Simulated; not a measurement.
BaPaO3 (perovskite structure)

The computed numbers are results of PBE+U (U_eff = 3 eV on Pa 5f), scalar-relativistic (collinear spin) in a plane-wave PAW code at 420 eV, Γ-centred 4×4×4 mesh, 0.05 eV Gaussian smearing; PAW files: the program's generated set soft_2.

```
Ba Pa O
1.0
     4.54026    0.00000    0.00000
     0.00000    4.54026    0.00000
     0.00000    0.00000    4.54026
Ba Pa O
1 1 3
Cartesian
  0.0000 0.0000 0.0000
  2.2701 2.2701 2.2701
  0.0000 2.2701 2.2701
  2.2701 2.2701 0.0000
  2.2701 0.0000 2.2701
```

The start was a prototype's sites filled with these elements, not a measured cell. The ideal cubic cell shuts out tilts of the octahedra, which such structures often take.

Magnetic state: ferromagnetic, site spin moments Pa 0.75 μB.

The cell above was scaled in volume, its shape and atoms being fixed by the lattice's symmetry. Energies are counted from the cell above.

Cell and atoms are those of this level's equilibrium.

| V (Å³/atom) | ΔE (meV/atom) | P (GPa) | gap on the mesh (eV) | largest moment (μB) |
| --- | --- | --- | --- | --- |
| 17.69 | 22.2 | 7.3 | 1.26 | 0.72 |
| 17.97 | 11.5 | 5.1 | 1.35 | 0.73 |
| 18.34 | 2.8 | 2.4 | 1.46 | 0.74 |
| 18.72 | 0.0 | 0.0 | 1.49 | 0.75 |
| 19.09 | 2.5 | -2.2 | 1.51 | 0.76 |
| 19.47 | 9.9 | -4.1 | 1.54 | 0.77 |
| 20.03 | 29.3 | -6.8 | 1.58 | 0.78 |
| 20.59 | 56.8 | -9.0 | 1.62 | 0.79 |

Question: What do the points give for the equilibrium volume, the bulk modulus and its pressure derivative (third-order Birch–Murnaghan)?

Answer: V0 = 18.72 Å³/atom, B0 = 114 GPa, B0′ = 4.0.

B0·V0 = 114.4 GPa × 18.72 Å³ = 13.36 eV/atom sets the scale: near the minimum ΔE ≈ ½ B0 V0 x², with x = V/V0 − 1, and a pressure of 1.1 GPa squeezes the volume by about 1 %. At the ends of the curve: x = −5.5 % predicts 20.2 meV/atom and the run gives 22.2; x = +10.0 % predicts 66.7 meV/atom and the run gives 56.8. The lopsidedness is anharmonic: atoms resist being pushed together more than being pulled apart.

With a Hubbard U or exact exchange the result depends on the state in which the open shell ends, and a lower one can't be excluded. No spin–orbit coupling, a notable omission for heavy elements. Site moments are of spin, integrated over atomic spheres. Only parallel moments were tried, so the real magnetic order may be another.

Cost: 8 of the runs behind this (inputs of 5 atoms) took 11 to 37 s of wall time each (median 12 s), on 4 threads (processor not recorded). Launch command: `dft run input.yaml --threads 4 --pin off --max-ram 6144MiB --backend cpu --events-out ev --progress --plain --runs-dir out`. The program was a development build.
